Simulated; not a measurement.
Relaxing gold (simple cubic)

The calculation used DFT, PBEsol, plane waves (420 eV) with PAW, scalar-relativistic. The PAW files were generated under PBE, with cores re-solved for the functional.

k-point mesh 12×12×12, Fermi-Dirac smearing 0.1 eV, no spin polarisation. Cell and atoms relax.

Starting structure:

```yaml
crystal:
  lattice:
    - [2.6358905191, 0.0, 0.0]
    - [0.0, 2.6358905191, 0.0]
    - [0.0, 0.0, 2.6358905191]
  atoms:
    - { symbol: Au, position: [0.0, 0.0, 0.0] }
hamiltonian:
  xc: pbesol
  pseudopotentials:
    kind: paw
    paw:
      Au: "pseudopotentials/Au.paw"
basis:
  ecutwfc: 420
  fft_grid_basis: typed
kpoints:
  mp_grid: { grid: [12, 12, 12], shift: [0, 0, 0] }
magnetization:
  spin_polarized: false
scf:
  occupations: { method: fermi_dirac, width: 0.1 }
relax:
  max_steps: 60
  f_tol: 0.01
  cell: {}
```

What cell does the relaxation end in?

Pm-3m with a = 2.694 Å; 19.56 Å³ per atom against 18.31 at the start (6.8 %).

How much energy does the relaxation gain?

37.0 meV per atom.

Path of the relaxation (the plane waves are chosen anew near the end, which can shift the energy a little):

| step | E − E(final) (meV/atom) | V (Å³/atom) | P (GPa) | max force (eV/Å) |
| --- | --- | --- | --- | --- |
| 0 | 36.96 | 18.314 | 10.29 | 0.000 |
| 1 | 25.06 | 20.704 | -6.39 | 0.000 |
| 2 | 0.90 | 19.718 | -1.08 | 0.000 |
| 3 | 0.30 | 19.558 | -0.03 | 0.000 |
| 4 | 0.00 | 19.558 | -0.05 | 0.000 |

The PBEsol relaxation behind this took 3.5 s of wall time on 2 threads (processor not recorded). The program was a development build.
